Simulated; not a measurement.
# A series in volume ratio on ZrGeS

Plane-wave density functional theory, PAW datasets, Gaussian smearing 0.05 eV: equation of state, the given cell scaled in volume with shape and atoms relaxed at each volume. The results are calculated, by an electronic-structure code.

The cell before it is scaled or strained (space group P4/nmm, No. 129):
```
cell vectors (Å)
   3.6488     0.0000     0.0000
   0.0000     3.6488     0.0000
   0.0000     0.0000     8.0888
atoms (fractions of the cell vectors)
Zr  0.50000  0.00000  0.27590
Zr  0.00000  0.50000  0.72410
Ge  0.00000  0.00000  0.00000
Ge  0.50000  0.50000  0.00000
S   0.50000  0.00000  0.62110
S   0.00000  0.50000  0.37890
```

Settings of every row: paw set soft_2; functional PBE; spin treatment none; moment partition spheres; spin axis none; wave cutoff 420 eV; k mesh 8x8x4; symmetry use detected.

Atom hubbard u: 0 on all atoms.

```
row  volume ratio  V (Å³/atom)  pressure (GPa)  energy above given cell (meV per atom)
  1         0.945       16.962           7.668                                   22.45
  2          0.96       17.231           5.341                                   11.54
  3          0.98        17.59               ?                                       ?
  4             1       17.949          -0.001                                       0
  5          1.02       18.308          -2.259                                    2.57
  6          1.04       18.667          -4.282                                    9.93
  7          1.07       19.205           -6.92                                   28.87
  8           1.1       19.744          -9.129                                   55.96
```

Question: what pressure and energy above given cell should row 3 give?

Worked fit of pressure. Take u = (V_r/V)^(2/3) − 1 with V_r = 18.308 Å³ an atom, which is twice the finite (Eulerian) strain; such expansions in the strain, on which the Birch-Murnaghan equation of state is built, carry the rest volume and the bulk modulus. The shown rows have u = 0.05223, 0.04125, 0.01329, 0, -0.01286, -0.03139, -0.04909. Least squares give pressure = −2.2616 + 163.527 × u + 494.15 × u² + 271.9 × u³ GPa; a parabola predicts inner rows, each left out in turn, worse (root mean square 0.0097 against 0.0047 GPa). The rows lie off it by 0.002, -0.003, -0.001, 0.003, 0.001, -0.004, 0.001. The pressure vanishes at u = 0.0133, or V = 17.95 Å³ an atom, and there the bulk modulus with shape and atoms relaxed is B = −V dP/dV = (2/3)(1 + u) dP/du = 119 GPa. The withheld row has u = 0.02703, so the fit gives −2.2616 + 163.527 × (0.02703) + 494.15 × (0.02703)² + 271.9 × (0.02703)³ = 2.525 GPa.

The calculation gave 2.522 GPa. The fit lies 0.003 GPa (0.018 % of the column's range) above it; its largest miss of a shown row is 0.004 GPa.

Worked fit of energy above given cell. Take u = (V_r/V)^(2/3) − 1 with V_r = 18.308 Å³ an atom, which is twice the finite (Eulerian) strain; such expansions in the strain, on which the Birch-Murnaghan equation of state is built, carry the rest volume and the bulk modulus. The shown rows have u = 0.05223, 0.04125, 0.01329, 0, -0.01286, -0.03139, -0.04909. Least squares give energy above given cell = 2.574 − 387.12 × u + 14477.2 × u² + 4243 × u³ meV per atom; a parabola predicts inner rows, each left out in turn, worse (root mean square 0.14 against 0.012 meV per atom). The rows lie off it by 0.00, 0.00, 0.00, 0.00, -0.01, 0.01, 0.00. Its lowest point lies at u = 0.0133, or V = 17.95 Å³ an atom, and the curvature there gives the bulk modulus with shape and atoms relaxed, B = (4/9)(1 + u)² E″(u)/V = 119 GPa. The withheld row has u = 0.02703, so the fit gives 2.574 − 387.12 × (0.02703) + 14477.2 × (0.02703)² + 4243 × (0.02703)³ = 2.77 meV per atom.

The calculation gave 2.78 meV per atom. The fit lies 0.01 meV per atom (0.018 % of the column's range) below it, one unit of the last digit.

Wall-clock times with 6 atoms in the input, where recorded: PBE fixed-volume relaxation (7 runs), 12 to 23 s each; PBE single point, 28 s. They ran on 4 threads of Arm Neoverse V1. Launch command: `dft run input.yaml --threads 4 --pin off --max-ram 7168MiB --backend cpu --events-out ev --progress --plain --runs-dir out`. The times give a sense of scale, and aren't a controlled comparison. The hosts were shared with other jobs. The program was a development build.
